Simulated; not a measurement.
# RbErS2 (R-3m): single point with PBE

Aim: the single point of RbErS2 with PBE.

Everything below comes from runs of the program. Logs are shortened: lines on timing, memory, paths and dates and some standing lists are left out, and cuts for length are marked.

### 1 The structure

It takes space group R-3m (No. 166, trigonal). The conventional cell has a = 4.079 Å, b = 4.079 Å, c = 22.213 Å, α = 90.00°, β = 90.00°, γ = 120.00°. Rb (site symmetry -3m) has 6 S at 3.24 Å as nearest neighbours. Er (site symmetry -3m) has 6 S at 2.78 Å as nearest neighbours. S (site symmetry 3m) is surrounded by 3 Er at 2.78 Å.

The cell comes from a database or a generator and needn't be the stable form of this composition.

### 2 Single point, PBE, collinear spin, ferromagnetic start

Input file input.yaml:

```yaml
crystal:
  lattice:
    - [2.03952536, 1.17752051, 7.40425533]
    - [-2.03952536, 1.17752051, 7.40425533]
    - [0.0, -2.35504103, 7.40425533]
  atoms:
    - { symbol: Rb, position: [0.5, 0.5, 0.5] }
    - { symbol: Er, position: [0.0, 0.0, 0.0], spin: 4.5 }
    - { symbol: S, position: [0.2667, 0.2667, 0.2667] }
    - { symbol: S, position: [0.7333, 0.7333, 0.7333] }
hamiltonian:
  xc: pbe
  pseudopotentials: { kind: paw }
magnetization:
  spin_polarized: true
kpoints:
  mp_grid: { grid: [8, 8, 8] }
scf:
  occupations: { method: fermi_dirac, width: 0.05 }
output:
  forces: true
  stress: true
  eigenvalues: true
```

Potentials or basis: built-in PAW.

Run with:

```sh
$ dft run input.yaml --threads 2 --pin off --max-ram 5120MiB --backend cpu --events-out ev --progress --plain --runs-dir out
```

Log:

```text
Warning: where an SCF of this run starts from atoms to list the orders of its open shells, Er (site 1, from 0) starts with 2.52 μB on its 4f shell and 0.52 μB on its 5d shell, in the place of the 4.50 μB that the deck gives it: its open shells can hold no more by Hund's first rule. To start from spheres of the given moment, type scf.initial_density.shell_occupations: []
Warning: RAYON_NUM_THREADS=2 ignored (pool sized by the plan → 2); use --threads N
basis.fft_grid_basis auto: the FFT boxes are laid along the combinations [[1, 0, -1], [0, 1, -1], [0, 0, 1]] of the cell's own vectors, 4.079, 4.079 and 7.770 Å long. The dense box has 30×30×54 points. Along the cell's own vectors, as sized, it would have 54×54×54, 3.24 times as many. Of the 12 symmetry operations that the crystal satisfies within crystal.symmetry.tolerance (time reversal apart; of a slab, those that keep its plane) the dense box along the cell's own vectors carries 12, and the one as laid loses 8 of those. basis.fft_grid_basis: typed keeps the cell's own vectors: state it where this run's energies or levels are differenced outside the engine with another run's, or held beside a run that keeps those vectors.
Engine: dft, x86_64-unknown-linux-gnu
Pseudopotentials: kind: paw
Pseudopotential: Rb, paw, valence charge 9, recommended cutoff 420 eV (normal), Rb.paw
Pseudopotential: Er, paw, valence charge 22, recommended cutoff 420 eV (normal), Er.paw
Pseudopotential: S, paw, valence charge 6, recommended cutoff 420 eV (normal), S.paw
Functional definition: PBE
  parameter kappa = 0.804
  parameter beta = 0.06672455060314922
  exchange = pbe_x(kappa = kappa, mu = beta*pi^2/3)
  correlation = pbe_c(beta = beta)
Crystal: 4 atoms, lattice volume = 106.692 Å³
Basis set: ecut = 420 eV, 2065 PW (Γ), FFT grids on a1−a3, a2−a3, a3, exchange–correlation on 60×60×108 points (8 copies of the dense FFT grid, shifted against one another)
Bands: 29, of which v1, the nominal top of the filled ones, is band 22 counted from 1 (21 counted from 0)
Symmetry: 12 space group operations
Space group: R-3m (ITA 166), of the structure as read, at distance tolerance 4.7e-5 Å
Magnetic group: BNS 166.97 (UNI 1327), of the structure as read, at distance tolerance 4.7e-5 Å
k-points: 65 of 512
Non-local potential: Rb, projectors of the file, l = 0: 3, l = 1: 2, l = 2: 2
Non-local potential: Er, projectors of the file, l = 0: 3, l = 1: 2, l = 2: 2, l = 3: 3
Non-local potential: S, projectors of the file, l = 0: 2, l = 1: 2, l = 2: 2
PAW form: soft (Blöchl's): semilocal exchange-correlation on the pseudo side does not see the compensation charge
PAW one-centre angular grid: Rb, 110 points (default); XC on 64 Gauss nodes
PAW one-centre angular grid: Er, 590 points (default); XC on 64 Gauss nodes
PAW one-centre angular grid: S, 110 points (default); XC on 64 Gauss nodes
Initial density: superposition of atomic densities (chi_scale 0.1, normalization cell, long waves kept (reshape's long-wave potential 0.06 eV rms))
Starting moments: Σ|m| = 4.5 μB on 1 of 4 sites
Initial wavefunctions: pseudopotential atomic-orbital guess
Functional: x = pbe(κ = 0.804, μ = 0.2195149727645171), c = pbe(β = 0.06672455060314922)
SCF iter   1: F=—  HF=-17165.286563 eV  |F-HF|=—  |Δ(HF+E_count)|=         —  Δρ=1.61e-2 (↑1.61e-2 ↓1.50e-2)  dr2=1.09e0  dr2_m=3.11e-2  M=2.921 μB ∫|m|=2.921 μB  β_m=0.30  ethr=3.10e-3  ⟨swp⟩=7.2  Hψ=17124  notcnv=0
Mixer restart at iter 1: flushing history
preconditioner: auto → Kerker (q_TF=auto, 2.345 Å⁻¹)  [metal: Δε(μ)=0.006 eV  Ē_g=8.570 eV  σ=0.050 eV  W_gap=0.03  n_scr=28 (ndim 8)  ℏωp=20.7 eV  f_vac=0.000  D(μ)=12.29/eV (n_scr^D=154)]
spin=Collinear: Kerker preconditioning applied to the charge; magnetization (m = ρ↑ − ρ↓) channel mixes plain (no charge-response kernel on spin).
SCF iter   2: F=—  HF=-17164.977098 eV  |F-HF|=—  |Δ(HF+E_count)|=   3.09e-1  Δρ=1.10e-2 (↑1.08e-2 ↓1.10e-2)  dr2=4.64e-1  dr2_m=2.50e-2  M=2.959 μB ∫|m|=2.960 μB  β_m=0.50  ethr=2.53e-3  ⟨swp⟩=2.9  Hψ=5762  notcnv=0  defer=190
SCF iter   3: F=—  HF=-17164.943976 eV  |F-HF|=—  |Δ(HF+E_count)|=   3.31e-2  Δρ=6.93e-3 (↑6.93e-3 ↓4.72e-3)  dr2=1.58e-1  dr2_m=8.17e-3  M=2.983 μB ∫|m|=2.984 μB  β_m=0.48  ethr=1.08e-3  ⟨swp⟩=2.9  Hψ=6141  notcnv=0  defer=201
SCF iter   4: F=—  HF=-17165.084349 eV  |F-HF|=—  |Δ(HF+E_count)|=         —  Δρ=5.65e-3 (↑2.01e-3 ↓5.65e-3)  dr2=5.72e-2  dr2_m=5.86e-3  M=2.993 μB ∫|m|=2.996 μB  β_m=0.48  ethr=3.68e-4  ⟨swp⟩=3.0  Hψ=7933  notcnv=0  defer=201
Mixer restart at iter 4: flushing history
[... 52 lines left out ...]
SCF iter  22: F=—  HF=-17165.630947 eV  |F-HF|=—  |Δ(HF+E_count)|=   6.33e-7  Δρ=3.29e-5 (↑1.65e-5 ↓3.29e-5)  dr2=1.86e-6  dr2_m=7.66e-8  M=2.988 μB ∫|m|=2.995 μB  β_m=0.67  ethr=3.98e-9  ⟨swp⟩=2.4  Hψ=18170  notcnv=0  defer=440
SCF iter  23: F=—  HF=-17165.630946 eV  |F-HF|=—  |Δ(HF+E_count)|=   8.60e-7  Δρ=3.66e-6 (↑3.66e-6 ↓3.64e-6)  dr2=6.11e-8  dr2_m=4.64e-9  M=2.988 μB ∫|m|=2.995 μB  β_m=0.58  ethr=3.98e-9  ⟨swp⟩=2.3  Hψ=15687  notcnv=0  defer=440
SCF iter  24: F=—  HF=-17165.630946 eV  |F-HF|=—  |Δ(HF+E_count)|=   9.00e-9  Δρ=5.78e-6 (↑1.69e-6 ↓5.78e-6)  dr2=6.04e-8  dr2_m=7.42e-9  M=2.988 μB ∫|m|=2.995 μB  β_m=0.79  ethr=1.42e-10  ⟨swp⟩=2.0  Hψ=15180  notcnv=0  defer=440
SCF iter  25: F=—  HF=-17165.630946 eV  |F-HF|=—  |Δ(HF+E_count)|=   9.56e-8  Δρ=3.45e-6 (↑9.29e-7 ↓3.45e-6)  dr2=2.72e-8  dr2_m=2.30e-9  M=2.988 μB ∫|m|=2.995 μB  β_m=0.89  ethr=1.41e-10  ⟨swp⟩=2.0  Hψ=15150  notcnv=0  defer=440
SCF iter  26: F=-17165.630946 eV  HF=-17165.630947 eV  |F-HF|=1.29e-8  |Δ(HF+E_count)|=   1.82e-8  Δρ=3.74e-6 (↑4.83e-7 ↓3.74e-6)  dr2=1.75e-8  dr2_m=3.11e-9  M=2.988 μB ∫|m|=2.995 μB  ethr=6.34e-11  ⟨swp⟩=9.5  Hψ=44220  notcnv=0
SCF 2 converged in 26 iterations: F = -17165.630946 eV  dr2 = 1.75e-8
Symmetry: 2 space group operations
k-points: 260 of 512
Initial density: read from a saved state, or passed on in memory by an earlier SCF of this step, an earlier step, the calling program or the single point that the run made first
Starting moments: Σ|m| = 4.5 μB on 1 of 4 sites; this step starts from the density that it was given
Initial wavefunctions: those read from a saved state, or passed on in memory by an earlier step or the calling program
iter 1 solved again at ethr=4.08e-11 eV; its pass at ethr=2.33e-6 eV (dr2=1.75e-8 eV) is discarded
SCF iter   1: F=—  HF=-17165.630947 eV  |F-HF|=—  |Δ(HF+E_count)|=         —  Δρ=3.74e-6 (↑4.83e-7 ↓3.74e-6)  dr2=1.75e-8  dr2_m=3.11e-9  M=2.988 μB ∫|m|=2.995 μB  ethr=4.08e-11  ⟨swp⟩=1.0  Hψ=85074  notcnv=0
preconditioner: auto → Resta (q_TF=auto, 2.345 Å⁻¹)  ε∞=6.8  [insulator: Δε(μ)=0.241 eV  Ē_g=8.600 eV  σ=0.050 eV  W_gap=0.57  n_scr=28 (ndim 8)  ℏωp=20.7 eV  f_vac=0.042  D(μ)=0.35/eV (n_scr^D=0)  ε∞_Penn≈6.8]
spin=Collinear: Resta preconditioning applied to the charge; magnetization (m = ρ↑ − ρ↓) channel mixes plain (no charge-response kernel on spin).
SCF iter   2: F=—  HF=-17165.630935 eV  |F-HF|=—  |Δ(HF+E_count)|=   1.20e-5  Δρ=2.56e-4 (↑3.24e-5 ↓2.56e-4)  dr2=9.53e-5  dr2_m=1.36e-5  M=2.987 μB ∫|m|=2.994 μB  ethr=2.33e-6  ⟨swp⟩=1.8  Hψ=69716  notcnv=0
SCF iter   3: F=—  HF=-17165.630945 eV  |F-HF|=—  |Δ(HF+E_count)|=   1.09e-5  Δρ=5.82e-6 (↑2.10e-6 ↓5.82e-6)  dr2=3.39e-8  dr2_m=8.03e-9  M=2.988 μB ∫|m|=2.995 μB  ethr=2.33e-10  ⟨swp⟩=3.0  Hψ=49074  notcnv=0
SCF iter   4: F=-17165.630947 eV  HF=-17165.630947 eV  |F-HF|=2.22e-10  |Δ(HF+E_count)|=   1.04e-6  Δρ=3.49e-7 (↑1.74e-7 ↓3.49e-7)  dr2=1.85e-10  dr2_m=1.94e-11  M=2.988 μB ∫|m|=2.995 μB  ethr=2.19e-10  ⟨swp⟩=1.0  Hψ=32240  notcnv=0
an SCF along what the orbitals of the run's state read of its open shells (or to have them read: on a GPU, or by another smearing), with 10 of the crystal's symmetry operations given up (260 k-points in place of 65), reached no lower state that the run goes on to. This is no proof of a minimum
SCF converged after 26 iterations
Magnetization: 2.9875 μB (22.9938 up, 20.0062 down)
Absolute magnetization: 2.9901 μB (∫|ρ↑−ρ↓|, with the PAW one-centre terms)
Spin contamination: 0.0057 ħ² per cell (⟨S²⟩ above its minimum at these occupations)
Per-site moments (μB) at R_I (Å): [(0.003668324571705799, 1.3356070915341571), (2.796049506582794, 1.1473838400045382), (0.062070256472872995, 1.1473838400045382), (0.06207025647287271, 1.1473838400045384)]
Free energy (F): -17165.630946 eV
Harris-Foulkes:  -17165.630947 eV  (|F-HF|=1.29e-8)
Internal energy: -17165.626324 eV  (E = F + TS)
E sigma→0 (E₀):  -17165.628635 eV
Entropy (-TS):   -0.004623 eV (-1.156 meV/atom)
Fermi energy:    6.753074 eV
--- Per-component energies (eV) ---
  E_band       = -138.105569
  E_kinetic    = 790.807630
  E_local      = -6657.206745  (includes V_loc(G=0)·N_el)
  E_nonlocal   = 884.821950
  E_hartree    = 2777.531544
  E_xc         = -525.467307
  E_vxc        = -546.844883  (∫ρ·V_xc dr)
  E_paw        = -10937.686198  (= ΣΔE_a)
  E_vpaw       = -164.758474  (= ΣTr[D̂ρ^β])
  E_aug_tail   = 0.000003  (compensation charges beyond the density's cutoff)
  E_ewald      = -3498.427200
  E_smearing   = -0.004623  (= −TS)
  E_closure    = 0.000000  (closes the sum)
  Σ components = -17165.630946   (vs F -17165.630946, Δ=0.00e0)
--- Forces (eV/Å), atoms counted from 1 ---
  atom   1  Rb     0.00000000     0.00000000     0.00000000
  atom   2  Er     0.00000000     0.00000000     0.00000000
  atom   3  S      0.00000000    -0.04001592     0.44342189
  atom   4  S      0.00000000     0.04001592    -0.44342189
  max |Σ_I F_I| component: 5.55e-17 eV/Å
--- Stress (GPa, compression-positive) ---
       -0.005636       0.000000       0.000000
        0.000000       0.268507       0.194353
        0.000000       0.194188       1.796654
  P = ⅓ Tr σ = 0.6865 GPa (6.865 kbar)
--- Band table (eV; the first three rows and the last of 300) ---
  k-point 0 ↑: bands = ["-42.4886", "-18.8978", "-16.3944", "-16.3038", "-16.2631", "-4.7227", "-4.4440", "-2.8506", "-2.8470", "-2.4402", "3.3443", "3.4064", "3.4901", "3.7927", "4.2999", "4.3078", "4.3711", "4.3964", "5.1113", "5.1203", "6.5849", "6.7042", "6.7369", "10.3631", "10.5480", "10.5563", "10.5647", "12.3553", "12.3624"]
  k-point 1 ↑: bands = ["-42.4881", "-18.8908", "-16.3897", "-16.3082", "-16.2843", "-4.6596", "-4.4001", "-2.9077", "-2.8670", "-2.5045", "3.3448", "3.4075", "3.4921", "3.9512", "4.2963", "4.3026", "4.3648", "4.4106", "5.0235", "5.1723", "6.1198", "6.5289", "6.5467", "10.3526", "10.7729", "10.8680", "11.0537", "12.0568", "12.4619"]
  k-point 2 ↑: bands = ["-42.4867", "-18.8738", "-16.3791", "-16.3342", "-16.3189", "-4.5006", "-4.3189", "-3.0125", "-2.9146", "-2.6463", "3.3478", "3.4107", "3.5052", "4.1195", "4.2873", "4.2894", "4.3585", "4.5313", "4.7837", "5.2967", "5.3080", "6.1894", "6.3635", "10.0006", "11.3970", "11.5413", "11.7229", "12.4319", "12.7441"]
  k-point 149 ↓: bands = ["-41.2581", "-18.8954", "-15.5519", "-15.4305", "-15.3911", "-4.9368", "-3.8905", "-2.8476", "-2.8448", "-2.6502", "4.3775", "5.2687", "5.2711", "5.3055", "5.5990", "5.6063", "5.6449", "5.9145", "6.3425", "6.5842", "7.1183", "7.3145", "7.4035", "10.7703", "10.8716", "10.8794", "11.4261", "12.2165", "13.0984"]
```

Wall time 5.8 min (2 threads of Intel Xeon at 2.70GHz, shared host); peak memory 3.3 GiB.

What came out:

| Item | Value |
| --- | --- |
| Free energy | -17165.6309 eV |
| Pressure | 0.7 GPa |
| Band gap on the k mesh | 0.24 eV, indirect (least direct gap 0.47 eV) |
| Net moment | 2.99 μB per cell |
| Absolute moment | 2.99 μB per cell |
| Site moments | Rb +0.00; Er +2.80; S +0.06 μB |

Levels at points of the mesh, in eV from the valence-band top:
Spin up:
| k point | band 21 | band 22 | band 23 | band 24 | band 25 | band 26 |
| --- | --- | --- | --- | --- | --- | --- |
| (0.00, 0.00, 0.00) | -0.15 | -0.03 | 0.00 | 3.63 | 3.81 | 3.82 |
| (0.00, 0.00, -0.50) | -1.22 | -1.06 | -0.87 | 2.92 | 4.57 | 5.40 |
| (0.00, -0.50, 0.00) | -1.21 | -1.11 | -0.82 | 2.91 | 4.57 | 5.39 |
| (0.00, -0.50, -0.50) | -1.48 | -0.67 | -0.64 | 2.38 | 5.06 | 5.67 |
| (-0.50, -0.50, 0.00) | -1.49 | -0.71 | -0.61 | 2.39 | 5.07 | 5.67 |
| (-0.50, -0.50, -0.50) | -0.96 | -0.17 | -0.14 | 3.83 | 3.91 | 3.92 |
Spin down:
| k point | band 17 | band 18 | band 19 | band 20 | band 21 | band 22 | band 23 | band 24 |
| --- | --- | --- | --- | --- | --- | --- | --- | --- |
| (0.00, 0.00, 0.00) | -1.05 | -0.45 | -0.33 | -0.05 | 0.47 | 0.73 | 0.73 | 3.69 |
| (0.00, 0.00, -0.50) | -1.03 | -0.92 | -0.83 | -0.64 | 0.24 | 0.29 | 0.45 | 3.08 |
| (0.00, -0.50, 0.00) | -1.00 | -0.98 | -0.90 | -0.47 | 0.26 | 0.28 | 0.40 | 3.10 |
| (0.00, -0.50, -0.50) | -1.00 | -0.98 | -0.63 | -0.37 | 0.27 | 0.29 | 0.46 | 2.52 |
| (-0.50, -0.50, 0.00) | -1.03 | -0.92 | -0.74 | -0.36 | 0.25 | 0.30 | 0.48 | 2.51 |
| (-0.50, -0.50, -0.50) | -1.09 | -0.82 | -0.39 | -0.15 | 0.38 | 0.58 | 0.67 | 4.03 |

Caveat: the magnetic or orbital state may not be the lowest; spin-orbit coupling is left out, which moves the levels of the heavy elements; without U or exact exchange the f levels are misplaced, which can close gaps and shift moments and volumes. The state reached can hang on the start; a lower one may exist.
